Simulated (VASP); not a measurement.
# Si₂: convergence, zero-field splitting by spin-spin coupling

Si₂, molecule in box, 2 atoms in the cell. PBE, spin-spin zero-field splitting; PAW potentials Si (PBE set). VASP 6.6.1.

Wanted: D within 1 %.

Spin moment (muB): 2.

The series start from PRECFOCK: Accurate; Cutoff (eV): 430; Vacuum (Å): 8. Each series keeps the choices made before it, and each single choice may use up half of a tolerance. Times cover all steps of a run.

## PRECFOCK

| PRECFOCK | D (MHz) |
|---|---|
| Accurate | 3240 |
| Normal | 3240 |
| Fast | 3231 |

Chosen: Accurate.

## Cutoff (eV)

| Cutoff (eV) | D (MHz) |
|---|---|
| 300 | 3239 |
| 360 | 3240 |
| 430 | 3240 |
| 520 | 3239 |
| 700 (reference) | 3239 |

Chosen: 300, the loosest value from which every tighter one stays within half of the tolerance.

## Vacuum (Å)

| Vacuum (Å) | D (MHz) | Time (s) |
|---|---|---|
| 6 | 3739 | 5.5 |
| 8 | 3239 | 20 |
| 10 | 3107 | 38 |
| 12 | 3061 | 69 |
| 15 (reference) | 3036 | 154 |

Chosen: 15; the next looser run is off by more than half of the tolerance, so convergence isn't shown beyond this value.

## All choices together

| Input | D (MHz) | Time (s) |
|---|---|---|
| default cutoff and precision without LASPH, at the starting vacuum (naive) | 3246 | 6.6 |
| chosen settings | 3036 | 154 |
| reference settings throughout | 3036 | 561 |

The chosen settings stay within the tolerance of the reference run, but the reference itself isn't shown to be converged in: Vacuum (Å).

## The input

INCAR.step1:
```
SYSTEM = Si
PREC = Accurate ; ENCUT = 300
EDIFF = 1E-6 ; NELM = 200
ALGO = Normal ; ISMEAR = 0
SIGMA = 0.01 ; LREAL = .False.
LASPH = .True. ; LMAXMIX = 4
LORBIT = 11 ; LWAVE = .True.
LCHARG = .False. ; GGA = PE
ISYM = 0 ; ISPIN = 2
NUPDOWN = 2 ; MAGMOM = 1 1
NBANDS = 10 ; IBRION = 2
NSW = 40 ; EDIFFG = -0.01
```

INCAR.step2, as INCAR.step1 but for:
```
- EDIFF = 1E-6
- LWAVE = .True.
- ISYM = 0
- IBRION = 2
- NSW = 40
- EDIFFG = -0.01
+ EDIFF = 1E-7
+ LWAVE = .False.
+ ISYM = 3
+ LDMATRIX = .True.
+ ISTART = 1
+ PRECFOCK = Accurate
```

KPOINTS:
```
k-points
0
Gamma
  1 1 1
```

POSCAR.step1:
```
Si
1.0
   15.0000000000      0.0000000000      0.0000000000
    0.0000000000     15.3000000000      0.0000000000
    0.0000000000      0.0000000000     17.8700000000
Si
2
Direct
    0.5000000000      0.5000000000      0.4364857300
    0.5000000000      0.5000000000      0.5635142700
```

Commands (each step's output is kept before the next begins):
```
cat potpaw_PBE.64/Si/POTCAR > POTCAR
cp INCAR.step1 INCAR
cp POSCAR.step1 POSCAR
mpirun -np 4 vasp_std > vasp.out
cp CONTCAR POSCAR
cp INCAR.step2 INCAR
mpirun -np 4 vasp_std > vasp.out
```

Limits: The spin-orbit part of D isn't included; images across the vacuum add a share that falls as the box grows.

The chosen input took VASP 6.6.1 154 s on 4 cores (Intel Xeon 6975P-C (Granite Rapids)), a shared host.
